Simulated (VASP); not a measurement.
# MoSeS: phonons with PBE

MoSeS, a slab with vacuum:

```xyz
3
Lattice="3.2514 0.0000 0.0000 -1.6257 2.8158 0.0000 0.0000 0.0000 21.2290" Properties=species:S:1:pos:R:3 pbc="T T T"
Mo    0.0000    0.0000   10.6743
S     0.0000    1.8772   12.2012
Se    0.0000    1.8772    8.9680
```

The cell was built by a generator and needn't be a form met in nature.

```json
{
 "Program": "VASP 6.6.1",
 "Task": "phonons",
 "Functional": "PBE",
 "Potentials or basis": "VASP PAW PBE potentials, release 64 (Mo_sv, S, Se)",
 "Cutoff": "600 eV",
 "k mesh": "12 × 12 × 1",
 "Occupations": "gaussian, width 0.03 eV",
 "Spin": "collinear spin, ferromagnetic start",
 "Starting moments": "[1.0, 0.0, 0.0] μB",
 "By perturbation theory": "no",
 "Further INCAR settings": "ALGO = Normal; EDIFF = 1e-08; AMIX = 0.2; BMIX = 0.0001; IBRION = 6; POTIM = 0.015; NSW = 1"
}
```

```yaml
Net_moment: 0.00 μB per cell
Valence_electrons_inside_the_program's_atomic_spheres: Mo 12.39; S 3.69; Se 3.86
Highest_phonon_frequency_at_Γ_LO-TO_splitting_left_out: 428 cm⁻¹
```

Phonon frequencies in cm⁻¹ (negative: imaginary):
| q point | frequencies |
| --- | --- |
| (0.000, 0.000, 0.000) | 0 0 0 200 200 283 342 342 428 |

Wall time 47 min on 4 MPI ranks on Intel(R) Xeon(R) Platinum 8175M CPU @ 2.50GHz (Skylake/Cascade Lake) (shared host), peak memory 1 GiB a rank.
